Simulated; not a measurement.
Level of theory: DFT PBE, scalar-relativistic, plane waves, PAW. Settings: cutoff 420 eV, Γ-centred meshes spaced at most about 0.3 Å⁻¹, and about 0.25 Å⁻¹ or finer for metals (2π included), Gaussian smearing. No spin polarisation.

Temperature and zero-point effects are left out.

Two relaxed structures of CdTeS4:

A.

```cif
data_structure
_symmetry_space_group_name_H-M 'P-6m2'
_symmetry_Int_Tables_number 187
_cell_length_a 3.9774
_cell_length_b 3.9774
_cell_length_c 11.5073
_cell_angle_alpha 90.000
_cell_angle_beta 90.000
_cell_angle_gamma 120.000
_cell_volume 157.65
loop_
_atom_site_label
_atom_site_type_symbol
_atom_site_symmetry_multiplicity
_atom_site_Wyckoff_symbol
_atom_site_fract_x
_atom_site_fract_y
_atom_site_fract_z
_atom_site_occupancy
Cd1 Cd 1 b 0.00000 0.00000 0.50000 1
Te1 Te 1 e 0.66667 0.33333 0.00000 1
S1 S 2 i 0.66667 0.33333 0.60333 1
S2 S 2 g 0.00000 0.00000 0.85819 1
```

B.

```cif
data_structure
_symmetry_space_group_name_H-M 'P-6m2'
_symmetry_Int_Tables_number 187
_cell_length_a 3.9761
_cell_length_b 3.9761
_cell_length_c 10.8185
_cell_angle_alpha 90.000
_cell_angle_beta 90.000
_cell_angle_gamma 120.000
_cell_volume 148.12
loop_
_atom_site_label
_atom_site_type_symbol
_atom_site_symmetry_multiplicity
_atom_site_Wyckoff_symbol
_atom_site_fract_x
_atom_site_fract_y
_atom_site_fract_z
_atom_site_occupancy
Cd1 Cd 1 a 0.00000 0.00000 0.00000 1
Te1 Te 1 b 0.00000 0.00000 0.50000 1
S1 S 2 i 0.66667 0.33333 0.11138 1
S2 S 2 h 0.33333 0.66667 0.34808 1
```

Problem. Which form is favoured at zero pressure, and by what margin per atom?

Solution. They are level within the accuracy (3 meV/atom apart, with B the lower in these runs). A has space group P-6m2 (No. 187), 26.3 Å³/atom and no gap on its mesh; B has space group P-6m2 (No. 187), 24.7 Å³/atom and no gap. A and B both hold S–S pairs. Even the lower one lies +0.25 eV/atom against the reference forms of the elements (uncorrected), so neither is stable at this level. In A, Cd has 6 S at 2.59 Å; Te has 6 S at 2.82 Å; S on its first site has 1 S at 2.38 Å and 3 Cd at 2.59 Å; 1 more site not described. In B, around Cd lie 6 S at 2.59 Å; Te is surrounded by 6 S at 2.82 Å; S on its first site is surrounded by 1 S at 2.41 Å and 3 Cd at 2.59 Å; 1 more site not described. Both come from invented guesses.

The k mesh leaves some 4 meV/atom of noise in the energy of each metallic cell. Weakly bound directions are ill-defined at this level, which has no dispersion term (P-6m2 at 26.3 Å³/atom, P-6m2 at 24.7 Å³/atom), and this can change margins and order among such cells. Spin–orbit coupling, which can matter for Te, is left out. Cells relaxed within their symmetry can be saddle points.
